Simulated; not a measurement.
**ZrO2 (Cubic zirconia): optical response by level**

Aim: the dielectric function of ZrO2 (Cubic zirconia) in the independent-particle picture, and how it depends on the functional and on the gap. The runs, in order: HSE06 for the gap; optics with PBE on 6×6×6; optics with r2SCAN on 6×6×6; optics with PBE and scissors to the HSE06 gap on 6×6×6; optics with PBE with spin-orbit coupling on 6×6×6.

The COD entry's cell or inner coordinates are ideal or old and differ from later refinements, so a difference from it is no clean test against experiment.

Program: an electronic-structure code. Level of theory: plane waves, PAW; no local fields, no excitons. These are calculated values, not measurements.

## (1) The starting structure

Symmetry: Fm-3m, No. 225, cubic system. The conventional cell has a = 5.089 Å, b = 5.089 Å, c = 5.089 Å, α = 90.00°, β = 90.00°, γ = 90.00°. Zr (site symmetry m-3m) has 8 O at 2.20 Å in its first shell of neighbours. O (site symmetry -43m) has 4 Zr at 2.20 Å in its first shell of neighbours.

Coordinates:

```cif
data_structure
_symmetry_space_group_name_H-M 'P 1'
_symmetry_Int_Tables_number 1
_cell_length_a 3.5988
_cell_length_b 3.5988
_cell_length_c 3.5988
_cell_angle_alpha 60.000
_cell_angle_beta 60.000
_cell_angle_gamma 60.000
_cell_volume 32.96
loop_
_atom_site_label
_atom_site_type_symbol
_atom_site_fract_x
_atom_site_fract_y
_atom_site_fract_z
_atom_site_occupancy
Zr1 Zr 0.00000 0.00000 0.00000 1
O1 O 0.25000 0.25000 0.25000 1
O2 O 0.75000 0.75000 0.75000 1
```

The cell was relaxed beforehand with r2SCAN; those runs aren't shown.

## (2) The gap to aim at

Input file input.yaml:

```yaml
crystal:
  lattice:
    - [0.0, 2.5447136188, 2.5447136188]
    - [2.5447136188, 0.0, 2.5447136188]
    - [2.5447136188, 2.5447136188, 0.0]
  atoms:
    - { symbol: Zr, position: [0.0, 0.0, 0.0] }
    - { symbol: O, position: [0.25, 0.25, 0.25] }
    - { symbol: O, position: [0.75, 0.75, 0.75] }
kpoints:
  mp_grid: { grid: [6, 6, 6] }
  band_path:
    path:
      - [0.0, 0.0, 0.0]
      - [0.5, 0.0, 0.5]
      - [0.625, 0.25, 0.625]
      - [0.375, 0.375, 0.75]
      - [0.5, 0.5, 0.5]
      - [0.5, 0.25, 0.75]
      - [0.0, 0.5, 0.5]
    npoints: 1
hamiltonian:
  xc: hse06
scf:
  occupations: { method: fixed }
  n_extra_bands: 4
output:
  forces: true
  stress: true
  eigenvalues: true
```

Launch:

```console
dft run input.yaml --threads 4 --pin off --max-ram 3686MiB --backend cpu --events-out ev --progress --plain --runs-dir out
```

The log of the run (excerpt; [...] marks lines left out):

```text
Warning: output.stress: scf.convergence.dr2_threshold = 1e-7 eV (the SCF's general default) is looser than the 3e-10 eV advised for a printed stress (1e-10 eV for each atom of the cell: 3). What an SCF threshold leaves in a stress goes as its square root, and in the free energy as the [...]
Warning: output.stress: scf.exx.energy_threshold = 1e-6 eV is looser than the 3e-8 eV advised for a stress under a hybrid functional (1e-8 eV for each atom of the cell: 3). Every SCF of the exchange loop can meet its threshold on dr2 while the loop round them stops early: no threshold on [...]
Warning: RAYON_NUM_THREADS=4 ignored (pool sized by the plan → 4); use --threads N
scf.n_extra_bands = 4 over 12 filled bands (N_el = 24.0): the run solves 16 bands
[...]
Pseudopotentials: kind: paw
Pseudopotential: Zr, paw, valence charge 12, recommended cutoff 420 eV (normal), Zr.paw
Pseudopotential: O, paw, valence charge 6, recommended cutoff 420 eV (normal), O.paw
Functional definition: HSE06
[...]
NSCF: frozen V_eff on 7 k-points
hybrid SCF converged: 2 outer / 11 inner (+3 warm-up), last move |dexx| = 9.01e-7 eV, tail = 8.79e-9 eV
Stability not checked: this state was not tested for a lower state beside it, because the functional holds exact exchange (a hybrid, or Hartree-Fock), whose exchange loop this test does not read (fock_operator; see scf.lower_state_search)
Free energy (F): -5326.009083 eV
Frozen-core exchange: fock
[...]
E sigma→0 (E₀):  -5326.009083 eV
Fermi energy:    11.157680 eV
[...]
--- Forces (eV/Å), atoms counted from 1 ---
  atom   1  Zr    -0.00000000    -0.00000000     0.00000000
  atom   2  O     -0.00000000    -0.00000000     0.00000000
  atom   3  O     -0.00000000    -0.00000000    -0.00000000
[...]
--- Stress (GPa, compression-positive) ---
       -2.977245       0.000000       0.000000
       -0.000000      -2.977245       0.000000
       -0.000000       0.000000      -2.977245
  P = ⅓ Tr σ = -2.9772 GPa (-29.772 kbar)
--- Band table (eV; the first three rows and the last of 16) ---
  k-point 0: bands = ["-39.7725", "-16.1688", "-16.1688", "-16.1688", "-8.7473", "-6.0324", "5.5028", "5.5028", "5.5028", "10.5685", "10.5685", "10.5685", "16.1375", "16.1375", "19.2749", "22.4828"]
[...]
```

Wall time 19 s (4 threads of Arm Neoverse V2, shared host); peak memory 1.1 GiB.

HSE06 puts the least direct gap over the mesh and the named points at 5.375 eV, and the least gap at 4.980 eV.

## (3) Optics, PBE

Input file input.yaml:

```yaml
crystal:
  lattice:
    - [0.0, 2.5447136188, 2.5447136188]
    - [2.5447136188, 0.0, 2.5447136188]
    - [2.5447136188, 2.5447136188, 0.0]
  atoms:
    - { symbol: Zr, position: [0.0, 0.0, 0.0] }
    - { symbol: O, position: [0.25, 0.25, 0.25] }
    - { symbol: O, position: [0.75, 0.75, 0.75] }
kpoints:
  mp_grid: { grid: [6, 6, 6] }
hamiltonian:
  xc: pbe
scf:
  occupations: { method: fixed }
output:
  optics:
    e_range: [0, 17]
    de: 0.05
    sigma: 0.1
    bands: { spectra_wanted_up_to: 17 }
```

Launch:

```console
dft run input.yaml --threads 4 --pin off --max-ram 3686MiB --backend cpu --events-out ev --progress --plain --runs-dir out
```

The log of the run:

```text
Warning: RAYON_NUM_THREADS=4 ignored (pool sized by the plan → 4); use --threads N
Engine: dft, aarch64-unknown-linux-gnu
[... 3 set-up lines as earlier in the session ...]
Functional definition: PBE
  parameter kappa = 0.804
  parameter beta = 0.06672455060314922
  exchange = pbe_x(kappa = kappa, mu = beta*pi^2/3)
  correlation = pbe_c(beta = beta)
Crystal: 3 atoms, lattice volume = 32.957 Å³
Basis set: ecut = 420 eV, 645 PW (Γ)
Bands: 16, of which v1, the nominal top of the filled ones, is band 12 counted from 1 (11 counted from 0)
Symmetry: 48 space group operations
Space group: Fm-3m (ITA 225), of the structure as read, at distance tolerance 3.2e-5 Å
k-points: 16 of 216
Non-local potential: Zr, projectors of the file, l = 0: 3, l = 1: 2, l = 2: 2, l = 3: 2
Non-local potential: O, projectors of the file, l = 0: 2, l = 1: 2, l = 2: 1
PAW form: soft (Blöchl's): semilocal exchange-correlation on the pseudo side does not see the compensation charge
PAW one-centre angular grid: Zr, 590 points (default); XC on 64 Gauss nodes
PAW one-centre angular grid: O, 110 points (default); XC on 64 Gauss nodes
Initial density: superposition of atomic densities (neutral atoms: chi_scale 0, normalization atom), corrected by the library's trained network
Initial wavefunctions: pseudopotential atomic-orbital guess
Functional: x = pbe(κ = 0.804, μ = 0.2195149727645171), c = pbe(β = 0.06672455060314922)
SCF iter   1: F=—  HF=-5323.814938 eV  |F-HF|=—  |Δ(HF+E_count)|=         —  Δρ=2.19e-3  dr2=1.04e-3  ethr=1.77e-3  ⟨swp⟩=4.0  Hψ=1126  notcnv=0  defer=32
preconditioner: auto → none  [insulator: Δε(μ)=3.393 eV  Ē_g=17.269 eV  n_scr=14 (ndim 8)  ℏωp=30.3 eV  f_vac=0.022  ε∞_Penn≈4.1]
SCF iter   2: F=—  HF=-5323.814369 eV  |F-HF|=—  |Δ(HF+E_count)|=   5.68e-4  Δρ=1.46e-3  dr2=5.44e-4  ethr=4.34e-6  ⟨swp⟩=2.0  Hψ=608  notcnv=0  defer=32
SCF iter   3: F=—  HF=-5323.814266 eV  |F-HF|=—  |Δ(HF+E_count)|=   1.04e-4  Δρ=5.78e-4  dr2=1.84e-5  ethr=2.27e-6  ⟨swp⟩=2.0  Hψ=383  notcnv=0  defer=32
SCF iter   4: F=—  HF=-5323.814318 eV  |F-HF|=—  |Δ(HF+E_count)|=   5.24e-5  Δρ=1.48e-4  dr2=1.33e-6  ethr=7.68e-8  ⟨swp⟩=2.0  Hψ=432  notcnv=0  defer=11
SCF iter   5: F=—  HF=-5323.814322 eV  |F-HF|=—  |Δ(HF+E_count)|=   3.60e-6  Δρ=1.26e-5  dr2=1.11e-8  ethr=5.56e-9  ⟨swp⟩=2.0  Hψ=448  notcnv=0  defer=1
SCF iter   6: F=—  HF=-5323.814322 eV  |F-HF|=—  |Δ(HF+E_count)|=   4.60e-8  Δρ=1.71e-6  dr2=5.67e-10  ethr=4.62e-11  ⟨swp⟩=2.0  Hψ=423  notcnv=0  defer=3
SCF iter   7: F=—  HF=-5323.814322 eV  |F-HF|=—  |Δ(HF+E_count)|=  3.00e-11  Δρ=4.31e-7  dr2=2.73e-11  ethr=2.36e-12  ⟨swp⟩=2.2  Hψ=355  notcnv=0  defer=3
SCF iter   8: F=-5323.814322 eV  HF=-5323.814322 eV  |F-HF|=9.09e-13  |Δ(HF+E_count)|=  9.09e-12  Δρ=2.62e-8  dr2=1.03e-13  ethr=1.00e-12  ⟨swp⟩=4.6  Hψ=848  notcnv=0
SCF 1 converged in 8 iterations: F = -5323.814322 eV  dr2 = 1.03e-13
NSCF: frozen V_eff on 16 k-points
Optics k sum: 0 of 16 k-points
[...]
NSCF: frozen V_eff on 1 k-points
NSCF: frozen V_eff on 1 k-points
output.optics: what the bands over the 29 summed would add to eps1, eps2 and the energy-loss function is held between a lower and an upper bound (9 Lanczos steps). eps1, eps2 and their loss function (loss_summed_bands) are given on every row as the summed bands alone make them. Along an axis, on a row where the two bounds hold the loss function to about 1 % of the greater of itself and 0.5 % of |1/eps|, its cell (loss_completed) is given, with the completed eps1 and eps2 that it is formed of (a cell that is left empty reads nan in the table and null in the record). The two bounds hold it so along every axis on all 341 rows up to 17.000 eV. The run works to bound the rows up to 17.000 eV and no higher ones: a peak of the loss function over that energy may be left empty with no warning. To have the run work for it, set output.optics.bands.spectra_wanted_up_to to a higher energy. perfect_screening_sum, loss_f_sum_n_eff and, beside carriers, perfect_screening_limit are those of loss_summed_bands: over the bounded function the two sums would run over rows that are not all bounded, and lack what the bands left out lay past the top of the energy grid. Bounded is said of the bands left out alone, which are those that the basis at basis.ecutwfc holds: it says nothing of that cutoff, of the k-point mesh, of what the sum inside its cells errs by (eps2_relative_error), of the factors of all_electron_strengths, nor of how far the SCF is converged. The bands left out are taken at the k-points, and what their mean over the points' cells stands off that by is in neither bound: the run's estimate of it, which the test of a row counts in, is 0.19 % of |eps| at the most among the values given; where the mean stood off by over 0.5 % the points' spread read 0.1 to 3 times that
SCF converged after 8 iterations
Free energy (F): -5323.814322 eV
Harris-Foulkes:  -5323.814322 eV  (|F-HF|=9.09e-13)
Internal energy: -5323.814322 eV  (E = F + TS)
E sigma→0 (E₀):  -5323.814322 eV
Fermi energy:    12.157853 eV
--- Per-component energies (eV) ---
  E_band       = -60.698974
  E_kinetic    = 688.021176
  E_local      = -1139.759218  (includes V_loc(G=0)·N_el)
  E_nonlocal   = 171.155257
  E_hartree    = 376.460985
  E_xc         = -312.138546
  E_vxc        = -383.083372  (∫ρ·V_xc dr)
  E_paw        = -3268.853265  (= ΣΔE_a)
  E_vpaw       = -149.959807  (= ΣTr[D̂ρ^β])
  E_aug_tail   = 0.005026  (compensation charges beyond the density's cutoff)
  E_ewald      = -1838.705737
  E_smearing   = -0.000000  (= −TS)
  E_closure    = 0.000000  (closes the sum)
  Σ components = -5323.814322   (vs F -5323.814322, Δ=0.00e0)
--- Band table (eV; the first three rows and the last of 16) ---
  k-point 0: bands = ["-35.9215", "-13.7409", "-13.7409", "-13.7409", "-6.0415", "-3.4796", "6.9250", "6.9250", "6.9250", "11.6249", "11.6249", "11.6249", "15.5187", "15.5187", "18.7411", "21.5255"]
  k-point 1: bands = ["-35.9097", "-13.9290", "-13.7586", "-13.7586", "-5.6767", "-3.7336", "7.1830", "7.1830", "7.6362", "11.0248", "11.1807", "11.1807", "15.9612", "15.9612", "19.3450", "20.8695"]
  k-point 2: bands = ["-35.8862", "-14.2698", "-13.7937", "-13.7937", "-5.1358", "-3.9701", "7.7027", "7.7027", "9.0025", "10.0868", "10.6352", "10.6352", "16.2795", "16.2795", "18.4700", "20.6924"]
  k-point 15: bands = ["-35.8588", "-14.3484", "-14.0665", "-13.9187", "-4.4874", "-4.1003", "6.8182", "8.1775", "9.3851", "10.2004", "10.7432", "12.0098", "16.3808", "16.8476", "18.1796", "18.8383"]
```

Wall time 2.5 s (4 threads of Arm Neoverse V2, shared host); peak memory 0.55 GiB.

From the head of optics.tsv:

```
# eps_inf(xx yy zz) = 5.917647 5.917647 5.917647
# eps_inf_bands = all
# eps_inf_summed_bands(xx yy zz) = 5.839056 5.839056 5.839056
# eps_inf_completed(xx yy zz) = 5.917647 5.917647 5.917647
# eps2_relative_error = 0.0026
# eps_inf_relative_error = 0.0038
# f_sum_n_eff(xx yy zz) = 16.767979 16.767979 16.767979 of n_electrons = 24.000000
# n_bands = 29
# n_bands_set_by = photon_energy
# valid_up_to_ev = 27.678968
# least_direct_gap_ev = 3.802825e0 at k(fractional) = 0.000000 -0.500000 -0.500000, k_point = 12, channel = 0, bands = 11 12 (counted from 0)
```

The dielectric function from optics.tsv (isotropic), one row in 9 (narrow peaks fall between the rows):

```
E (eV)  ε₂ xx  ε₁ xx
  3.65   0.00   8.37
  4.10   2.57  10.00
  4.55   3.47   8.34
  5.00   3.98   8.27
  5.45   5.00   7.30
  5.90   5.26   7.85
  6.35   5.92   7.14
  6.80   6.11   7.97
  7.25   9.66   7.12
  7.70  10.98   5.47
  8.15  12.24   1.32
  8.60  12.32  -2.63
  9.05   6.18  -3.73
  9.50   4.64  -2.47
  9.95   4.39  -2.04
 10.40   4.19  -1.09
 10.85   3.54  -2.48
 11.30   2.31  -2.34
 11.75   1.53  -1.73
 12.20   1.37  -1.52
 12.65   0.60  -1.21
 13.10   0.31  -0.46
 13.55   0.32   0.13
 14.00   0.45   0.55
 14.45   0.83   0.76
 14.90   0.81   0.82
 15.35   1.04   1.06
 15.80   0.99   0.90
 16.25   1.25   0.60
 16.70   0.66   0.64
```

Tallest peaks of ε₂: 12.1 at 7.90 eV, 12.2 at 8.15 eV, 12.5 at 8.55 eV.

## (4) Optics, r2SCAN

Edit input.yaml of step 3 so:

```diff
@@ -12,3 +12,3 @@
 hamiltonian:
-  xc: pbe
+  xc: r2scan
 scf:
@@ -21 +21,5 @@
     bands: { spectra_wanted_up_to: 17 }
+  write_density: true
+  write_potential: true
+  elf: true
+  volumetric_format: npy
```

Launch:

```console
dft run input.yaml --threads 4 --pin off --max-ram 3686MiB --backend cpu --events-out ev --progress --plain --runs-dir out
```

The log of the run:

```text
Warning: RAYON_NUM_THREADS=4 ignored (pool sized by the plan → 4); use --threads N
[... 2 set-up lines as earlier in the session ...]
Pseudopotential: Zr, paw, valence charge 12, recommended cutoff 500 eV (meta_gga), Zr.paw
Pseudopotential: O, paw, valence charge 6, recommended cutoff 500 eV (meta_gga), O.paw
Functional definition: r2SCAN
  parameter k0 = 0.174
  parameter k1 = 0.065
  parameter a1 = 4.9479
  exchange = r2scan_x(k0 = k0, k1 = k1, a1 = a1)
  correlation = r2scan_c
Crystal: 3 atoms, lattice volume = 32.957 Å³
Basis set: ecut = 500 eV, 869 PW (Γ), exchange–correlation on 108×108×108 points (64 copies of the dense FFT grid, shifted against one another)
Bands: 16, of which v1, the nominal top of the filled ones, is band 12 counted from 1 (11 counted from 0)
[... 2 set-up lines as earlier in the session ...]
k-points: 16 of 216
[... 3 set-up lines as earlier in the session ...]
PAW frozen core: Zr, regenerated for the run's functional (the file was generated under x = pbe(κ = 0.804, μ = 0.2195149727645171), c = pbe(β = 0.06672455060314922))
PAW frozen core: O, regenerated for the run's functional (the file was generated under x = pbe(κ = 0.804, μ = 0.2195149727645171), c = pbe(β = 0.06672455060314922))
PAW one-centre angular grid: Zr, 590 points (default); XC on 160 Gauss nodes
PAW one-centre angular grid: O, 302 points (default); XC on 160 Gauss nodes
[... 2 set-up lines as earlier in the session ...]
Functional: x = r2scan, c = r2scan; τ floored in thin density (d = 2e-4 eV/Å³)
SCF iter   1: F=—  HF=-5337.993884 eV  |F-HF|=—  |Δ(HF+E_count)|=         —  Δρ=1.63e-2  dr2=1.08e-1  dr2_τ=1.94e-1  ethr=1.77e-3  ⟨swp⟩=4.0  Hψ=1150  notcnv=0  defer=32
preconditioner: auto → none  [insulator: Δε(μ)=4.236 eV  Ē_g=18.389 eV  n_scr=14 (ndim 8)  ℏωp=30.3 eV  f_vac=0.025  ε∞_Penn≈3.7]
SCF iter   2: F=—  HF=-5338.065365 eV  |F-HF|=—  |Δ(HF+E_count)|=   7.15e-2  Δρ=1.21e-2  dr2=2.71e-2  dr2_τ=1.02e-2  ethr=4.49e-4  ⟨swp⟩=2.0  Hψ=541  notcnv=0  defer=32
SCF iter   3: F=—  HF=-5338.059066 eV  |F-HF|=—  |Δ(HF+E_count)|=   6.30e-3  Δρ=3.32e-3  dr2=1.61e-3  dr2_τ=2.23e-4  ethr=1.13e-4  ⟨swp⟩=2.0  Hψ=397  notcnv=0  defer=32
SCF iter   4: F=—  HF=-5338.059394 eV  |F-HF|=—  |Δ(HF+E_count)|=   3.28e-4  Δρ=8.02e-4  dr2=8.11e-5  dr2_τ=2.04e-5  ethr=6.71e-6  ⟨swp⟩=2.6  Hψ=430  notcnv=0  defer=32
SCF iter   5: F=—  HF=-5338.059405 eV  |F-HF|=—  |Δ(HF+E_count)|=   1.09e-5  Δρ=9.27e-5  dr2=6.88e-7  dr2_τ=2.36e-7  ethr=3.38e-7  ⟨swp⟩=2.2  Hψ=371  notcnv=0  defer=6
SCF iter   6: F=—  HF=-5338.059404 eV  |F-HF|=—  |Δ(HF+E_count)|=   2.98e-7  Δρ=1.15e-5  dr2=1.29e-8  dr2_τ=6.75e-9  ethr=2.87e-9  ⟨swp⟩=2.2  Hψ=426  notcnv=0
SCF iter   7: F=—  HF=-5338.059404 eV  |F-HF|=—  |Δ(HF+E_count)|=   9.11e-9  Δρ=3.44e-6  dr2=4.01e-9  dr2_τ=2.44e-10  ethr=5.37e-11  ⟨swp⟩=2.0  Hψ=437  notcnv=0
SCF iter   8: F=—  HF=-5338.059404 eV  |F-HF|=—  |Δ(HF+E_count)|=  6.02e-10  Δρ=8.13e-7  dr2=2.13e-10  dr2_τ=6.44e-12  ethr=1.67e-11  ⟨swp⟩=2.1  Hψ=321  notcnv=0
SCF iter   9: F=-5338.059404 eV  HF=-5338.059404 eV  |F-HF|=9.09e-13  |Δ(HF+E_count)|=  2.27e-11  Δρ=8.26e-8  dr2=1.86e-12  dr2_τ=2.10e-13  ethr=1.00e-12  ⟨swp⟩=3.8  Hψ=1073  notcnv=0
SCF 1 converged in 9 iterations: F = -5338.059404 eV  dr2 = 1.86e-12
NSCF: frozen V_eff on 16 k-points
Optics k sum: 0 of 16 k-points
[...]
NSCF: frozen V_eff on 1 k-points
NSCF: frozen V_eff on 1 k-points
output.optics: what the bands over the 29 summed would add to eps1, eps2 and the energy-loss function is held between a lower and an upper bound (9 Lanczos steps). eps1, eps2 and their loss function (loss_summed_bands) are given on every row as the summed bands alone make them. Along an axis, on a row where the two bounds hold the loss function to about 1 % of the greater of itself and 0.5 % of |1/eps|, its cell (loss_completed) is given, with the completed eps1 and eps2 that it is formed of (a cell that is left empty reads nan in the table and null in the record). The two bounds hold it so along every axis on all 341 rows up to 17.000 eV. The run works to bound the rows up to 17.000 eV and no higher ones: a peak of the loss function over that energy may be left empty with no warning. To have the run work for it, set output.optics.bands.spectra_wanted_up_to to a higher energy. perfect_screening_sum, loss_f_sum_n_eff and, beside carriers, perfect_screening_limit are those of loss_summed_bands: over the bounded function the two sums would run over rows that are not all bounded, and lack what the bands left out lay past the top of the energy grid. Bounded is said of the bands left out alone, which are those that the basis at basis.ecutwfc holds: it says nothing of that cutoff, of the k-point mesh, of what the sum inside its cells errs by (eps2_relative_error), of the factors of all_electron_strengths, nor of how far the SCF is converged. The bands left out are taken at the k-points, and what their mean over the points' cells stands off that by is in neither bound: the run's estimate of it, which the test of a row counts in, is 0.16 % of |eps| at the most among the values given; where the mean stood off by over 0.5 % the points' spread read 0.1 to 3 times that
SCF converged after 9 iterations
Free energy (F): -5338.059404 eV
Harris-Foulkes:  -5338.059404 eV  (|F-HF|=9.09e-13)
Internal energy: -5338.059404 eV  (E = F + TS)
E sigma→0 (E₀):  -5338.059404 eV
Fermi energy:    11.843444 eV
--- Per-component energies (eV) ---
  E_band       = -80.386441
  E_kinetic    = 689.417515
  E_local      = -1139.456486  (includes V_loc(G=0)·N_el)
  E_nonlocal   = 169.276012
  E_hartree    = 376.866509
  E_xc         = -305.738920
  E_vxc        = -426.448031  (∫ρ·V_xc dr)
  E_paw        = -3289.491604  (= ΣΔE_a)
  E_vpaw       = -152.707316  (= ΣTr[D̂ρ^β])
  E_aug_tail   = 0.001929  (compensation charges beyond the density's cutoff)
  E_vtau       = 25.796894  (kinetic-family band-sum trace: ∫τ·v_τ [+ j·A + Jᵃ·Aᵃ] dr)
  E_ewald      = -1838.705737
  E_core_change = -0.228623  (= ΣΔE_core)
  E_smearing   = -0.000000  (= −TS)
  E_closure    = -0.000000  (closes the sum)
  Σ components = -5338.059404   (vs F -5338.059404, Δ=0.00e0)
--- Band table (eV; the first three rows and the last of 16) ---
  k-point 0: bands = ["-37.7382", "-14.8273", "-14.8273", "-14.8273", "-7.3537", "-4.8243", "6.5262", "6.5262", "6.5262", "11.2944", "11.2944", "11.2944", "15.7299", "15.7299", "19.0320", "21.8126"]
  k-point 1: bands = ["-37.7260", "-15.0283", "-14.8452", "-14.8452", "-6.9790", "-5.0720", "6.7898", "6.7898", "7.2428", "10.6986", "10.8669", "10.8669", "16.1518", "16.1518", "19.5965", "21.1651"]
  k-point 2: bands = ["-37.7014", "-15.3896", "-14.8808", "-14.8808", "-6.4441", "-5.2842", "7.3264", "7.3264", "8.6220", "9.7576", "10.3092", "10.3092", "16.4605", "16.4605", "18.6665", "20.9575"]
  k-point 15: bands = ["-37.6729", "-15.4779", "-15.1694", "-15.0062", "-5.8066", "-5.3934", "6.4534", "7.8044", "9.0111", "9.8589", "10.4259", "11.6881", "16.5449", "17.0448", "18.4117", "19.0645"]
```

It took 4.2 s on 4 threads of Arm Neoverse V2, shared host; peak memory 0.62 GiB.

From the head of optics.tsv:

```
# eps_inf(xx yy zz) = 5.315035 5.315035 5.315035
# eps_inf_bands = all
# eps_inf_summed_bands(xx yy zz) = 5.237499 5.237499 5.237499
# eps_inf_completed(xx yy zz) = 5.315035 5.315035 5.315035
# eps2_relative_error = 0.0027
# eps_inf_relative_error = 0.0038
# f_sum_n_eff(xx yy zz) = 17.404976 17.404976 17.404976 of n_electrons = 24.000000
# n_bands = 29
# n_bands_set_by = photon_energy
# valid_up_to_ev = 29.106459
# least_direct_gap_ev = 4.288855e0 at k(fractional) = 0.000000 -0.500000 -0.500000, k_point = 12, channel = 0, bands = 11 12 (counted from 0)
```

The dielectric function from optics.tsv (isotropic), one row in 17 (narrow peaks fall between the rows):

```
E (eV)  ε₂ xx  ε₁ xx
  4.20   0.00   7.71
  5.05   3.09   7.75
  5.90   4.30   7.13
  6.75   5.22   6.97
  7.60   7.99   8.18
  8.45  11.35   3.65
  9.30   9.42  -4.30
 10.15   4.33  -2.00
 11.00   4.02  -0.89
 11.85   2.34  -2.24
 12.70   1.39  -1.42
 13.55   0.34  -0.66
 14.40   0.35   0.31
 15.25   0.57   0.84
 16.10   0.77   1.10
 16.95   1.15   1.03
```

Tallest peaks of ε₂: 11.4 at 8.45 eV, 11.4 at 8.65 eV, 11.9 at 9.15 eV.

[end of part 1 of 2]
